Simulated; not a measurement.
**Which starts lead to the lowest Pd2W2Se cell?**

Theory: DFT PBE, scalar-relativistic, plane waves, PAW. Each cell gets a short relaxation within its symmetry: 420 eV, a coarse mesh through Γ, smearing of 0.2 eV, at most 16 steps to 0.08 eV/Å and 0.8 GPa. No spin polarisation. Energies are free energies per atom, good to about 0.1 eV/atom between metallic cells, end volumes are rough, and groups of ends are read at 0.1 Å.

The candidates are structure types from databases with the species swapped, cells proposed by chemical analogy and random cells on Wyckoff sites, with guessed sizes.

```tsv
#	made from	sites	V start (Å³/atom)
1	random sites (P6/mmm)	Pd 2e; W 2c; Se 1b	22.4
2	random sites (P4/mmm)	Pd 1d, 1c; W 2e; Se 1a	19.0
3	proposed by analogy (P4/mbm)	Pd 4g; W 4h; Se 2a	17.6
4	random sites (P6/mmm)	Pd 2e; W 2d; Se 1a	20.0
5	proposed by analogy (P-4)	Pd 4h; W 4h; Se 1a, 1d	17.5
6	La2Ni2I cell (P-6m2)	Pd 1c, 1e; W 2g; Se 1f	18.9
7	random sites (P6/mmm)	Pd 2e; W 2c; Se 1a	19.5
8	proposed by analogy (P-3m1)	Pd 2d; W 2d; Se 1a	17.6
9	random sites (P4/mmm)	Pd 2f; W 2h; Se 1b	18.4
10	TbFe2Si2 cell (I4/mmm)	Pd 4d; W 4e; Se 2a	17.3
11	Hf2SN2 cell (P-3m1)	Pd 2d; W 2d; Se 1a	15.7
12	proposed by analogy (I4/mmm)	Pd 4e; W 4e; Se 2a	17.6
13	SrZn2N2 cell (P-3m1)	Pd 2d; W 2d; Se 1b	16.0
14	random sites (P6/mmm)	Pd 2d; W 2c; Se 1a	22.0
15	proposed by analogy (Immm)	Pd 4h; W 4j; Se 2a	17.6
16	random sites (P4/mmm)	Pd 2f; W 1d, 1c; Se 1a	22.2
17	random sites (P6/mmm)	Pd 2c; W 2e; Se 1b	19.0
```

Question: What does the screen give?

Answer: The lowest end has space group I4/mmm (No. 139) and 16.4 Å³/atom; only candidate 12 reaches it. The lowest start before relaxing, candidate 12, is that one.

| # | E start (eV/atom) | E end (eV/atom) | end group | V end (Å³/atom) | finished | same end as |
| --- | --- | --- | --- | --- | --- | --- |
| 12 | 0.24 | 0.00 | I4/mmm | 16.4 | yes | - |
| 8 | 0.39 | 0.17 | P-3m1 | 15.9 | yes | - |
| 5 | 0.56 | 0.26 | P-4 | 16.5 | yes | - |
| 15 | 0.90 | 0.31 | Immm | 16.7 | stopped early | - |
| 11 | 2.66 | 0.32 | P-3m1 | 18.6 | yes | - |
| 13 | 1.82 | 0.32 | P-3m1 | 18.6 | yes | 11 |
| 6 | 1.97 | 0.40 | P-6m2 | 17.7 | yes | - |
| 3 | 0.81 | 0.41 | P4/mbm | 17.5 | yes | - |
| 10 | 1.35 | 0.59 | I4/mmm | 17.2 | yes | - |
| 9 | 1.53 | 0.66 | P4/mmm | 17.3 | stopped early | - |
| 17 | 3.19 | 0.70 | P6/mmm | 23.8 | yes | - |
| 14 | 5.20 | 0.70 | P6/mmm | 18.7 | stopped early | - |
| 1 | 2.94 | 0.89 | P6/mmm | 24.0 | yes | - |
| 4 | 2.04 | 0.90 | P6/mmm | 24.1 | yes | 1 |
| 7 | 6.69 | 1.35 | P6/mmm | 25.6 | yes | - |
| 16 | 6.41 | 1.36 | P4/mmm | 24.5 | yes | - |
| 2 | 2.08 | 1.87 | P4/mmm | 21.6 | yes | - |

Energies count from the lowest end; groups are read at 0.1 Å. Cells stopped early, at the step cap or the time limit, are upper bounds. Ends are matched loosely, so a merged end can be a slightly distorted copy, and ends listed apart can be strained forms of one structure.

These runs have no spin–orbit coupling, which can matter for W. The runs shown took about 16 CPU minutes on Intel(R) Xeon(R) Platinum 8375C CPU @ 2.90GHz (Ice Lake), a shared host. Some types were kept out of the candidates beforehand, so the set may lack a known form.
